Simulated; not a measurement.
This script drives the program's Python interface.

The script, `zr3cd.py`:
```python
"""Zr3Cd on common prototypes, each relaxed."""

import warnings

import dft as az
import numpy as np
import spglib


def fe3al(A, B, a):
    return (
        az.Lattice.fcc(a)
        .space_group(225)
        .atom(A, [0, 0, 0])
        .atom(B, [0.5, 0.5, 0.5])
        .atom(B, [0.25, 0.25, 0.25])
        .primitive()
    )


def cu3au(a_site, b_site, a):
    return (
        az.Lattice.cubic(a)
        .space_group(221)
        .atom(a_site, [0, 0, 0])
        .atom(b_site, [0, 0.5, 0.5])
    )


def reo3(a_site, b_site, a):
    return (
        az.Lattice.cubic(a)
        .space_group(221)
        .atom(a_site, [0, 0, 0])
        .atom(b_site, [0.5, 0, 0])
    )


def solve(name, crystal):
    calc = (
        crystal.calculation()
        .functional(az.Functional.PBESOL)
        .basis(380, xc_grid=1)
        .kpoints(spacing=0.39)  # sampling of the Brillouin zone
        .occupations("cold", width=0.1)  # fractional filling near the Fermi level
        .stress()  # positive in compression
        .band_table()  # levels at the mesh points
    )
    calc = calc.relax(force_tolerance=0.03, max_steps=60, cell=True)
    return calc.run(threads=1)


def space_group(outcome):
    sites = outcome.report["lattice"]["sites"]
    kinds = sorted({site["symbol"] for site in sites})
    cell = (outcome.lattice.cell_ang, [site["position_frac"] for site in sites], [kinds.index(site["symbol"]) for site in sites])
    return spglib.get_spacegroup(cell, symprec=0.01)


def pressure_gpa(outcome):
    return float(np.trace(outcome.report["stress_gpa"]) / 3)

# a is a first guess in angstrom
warnings.simplefilter("ignore", az.DeckWarning)

phases = {}
phases["Fe3Al"] = fe3al("Cd", "Zr", 7.07)
phases["Cu3Au"] = cu3au("Cd", "Zr", 4.46)
phases["ReO3"] = reo3("Cd", "Zr", 4.86)

done = {}
for name, crystal in phases.items():
    try:
        done[name] = solve(name, crystal)
    except az.NonConvergedError as error:
        print(name, "did not converge:", str(error)[:120])

energy = {name: o.report["energy_sigma0_ev"] / len(o.lattice.sites) for name, o in done.items()}
lowest = min(energy.values())
rows = [(name, len(o.lattice.sites), 1000 * (energy[name] - lowest), space_group(o), pressure_gpa(o)) for name, o in done.items()]
rows.sort(key=lambda row: row[2])
print("     phase       atoms  dE (meV/atom)  space group     P (GPa)")
for row in rows:
    print(f"{str(row[0]):>10}  {row[1]:10d}  {row[2]:13.1f}  {str(row[3]):>11}  {row[4]:10.2f}")
print("lowest in energy:", rows[0][0])
```

It is started by `python zr3cd.py`. Estimate its wall time and peak memory on 1 thread of Arm Neoverse V2, with other jobs on the host.

It took about 29 s, with a peak of 0.46 GiB, for 3 runs of the engine.

```console
$ python zr3cd.py
     phase       atoms  dE (meV/atom)  space group     P (GPa)
     Cu3Au           4            0.0  Pm-3m (221)       -0.01
     Fe3Al           4          119.4  Fm-3m (225)        0.02
      ReO3           4         2065.1  Pm-3m (221)        0.00
lowest in energy: Cu3Au
```

Notes:
- The settings weren't tested for convergence.
- The cutoff lies under the one recommended for these potentials.
- Under the recommended cutoff a pressure can be off by several GPa, even in sign.
- For the metals among these phases the mesh is modest: differences between phases can be off by up to 40 meV an atom.
- Pressure is positive in compression.
- The cells are built on prototypes, so most aren't the phase found in nature. Rows bear the name of their start, and a relaxation keeps or raises the symmetry. Differences under about 40 meV an atom lie within the error of mesh and functional.
- The script silences the warnings on its input, which a real study should read.
